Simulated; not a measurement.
Method: DFT PBE, scalar-relativistic, plane waves, PAW. All cells share a 420 eV cutoff and Γ-centred k meshes spaced about 0.3 Å⁻¹ or finer (0.25 for metals, 2π included). No spin polarisation.

These are static total energies at zero pressure.

Two forms of Si5N3 were relaxed alike.

A.

Space group Pm (No. 6). a = 4.364 Å, b = 5.291 Å, c = 6.171 Å, α = 90.00°, β = 109.98°, γ = 90.00°
| atom | site | symmetry | x | y | z |
| --- | --- | --- | --- | --- | --- |
| Si | 1a | m | 0.2972 | 0.0000 | 0.7835 |
| Si | 2c | 1 | 0.4433 | 0.2526 | 0.1231 |
| Si | 1a | m | 0.7076 | 0.0000 | 0.6006 |
| Si | 1b | m | 0.9082 | 0.5000 | 0.2809 |
| N | 1b | m | 0.1931 | 0.5000 | 0.1475 |
| N | 1a | m | 0.4624 | 0.0000 | 0.3130 |
| N | 1b | m | 0.9132 | 0.5000 | 0.5553 |

B.

Space group P-43m (No. 215). a = 4.594 Å, b = 4.594 Å, c = 4.594 Å, α = 90.00°, β = 90.00°, γ = 90.00°
| atom | site | symmetry | x | y | z |
| --- | --- | --- | --- | --- | --- |
| Si | 1a | -43m | 0.0000 | 0.0000 | 0.0000 |
| Si | 4e | .3m | 0.7125 | 0.2875 | 0.7125 |
| N | 3c | -42.m | 0.5000 | 0.5000 | 0.0000 |

Question: Which would you expect to be lower, and how large is the difference?

Answer: B is lower, by 226 meV/atom. A has space group Pm (No. 6), 16.7 Å³/atom and no gap on its mesh; B has space group P-43m (No. 215), 12.1 Å³/atom and no gap. Counting N atoms around Si (those within 1.25 times the shortest such distance or 1.15 times the sum of covalent radii, 1.27 where that leaves under three; a plus sign parts nearer from farther groups; the shortest distance is added where it exceeds 1.18 times the sum of covalent radii; a slash parts the counts of unlike sites), A has Si 1/2/4+3 from 3.1 Å and B has Si 3/12 from 3.2 Å. A holds Si–Si nets (shortest 2.33 Å); B holds Si–Si units of three or more atoms (shortest 2.29 Å). The denser one is the lower, and pressure would at first widen the difference. In A, Si on a site of symmetry m is surrounded by 4 Si at 2.38–2.43 Å; Si on a site of symmetry 1 has 2 N at 1.74–1.76 Å and 2 Si at 2.33–2.38 Å; around N on its first site lie 3 Si at 1.71–1.74 Å; 4 more sites not described. In B, Si on a site of symmetry -43m has 4 Si at 2.29 Å; around Si on a site of symmetry 3m lie 3 N at 1.91 Å and 1 Si at 2.29 Å; around N lie 4 Si at 1.91 Å. Both come from trial cells of a structure search, whose lowest cell (P-3m1, 14.1 Å³/atom) lies 292 meV/atom below the lower of the two.

In Pm, P-43m an odd number of electrons in the primitive cell allows no gap without spin; a larger cell or a magnetic state could open one. Trial moments fell under 0.15 μB along the way in Pm and P-43m; another start might hold them. Cells relaxed within their symmetry can be saddle points. Some structure types and database cells were kept out of the candidates from the start, so a known form may be missing.

Wall times, where recorded: PBE single point (4 runs, 8 atoms), 12 to 53 s each; PBE cell relaxation (3 runs, 8 to 16 atoms), 51 s to 4 min each. They ran on one thread of Intel Xeon Platinum 8259CL (Skylake/Cascade Lake). Launch command: `dft run input.yaml --threads 1 --pin off --max-ram 2560MiB --backend cpu --events-out ev --progress --plain --runs-dir out`. Each time covers all that its run computed. The hosts were shared, so the times are rough. The program was a development build.
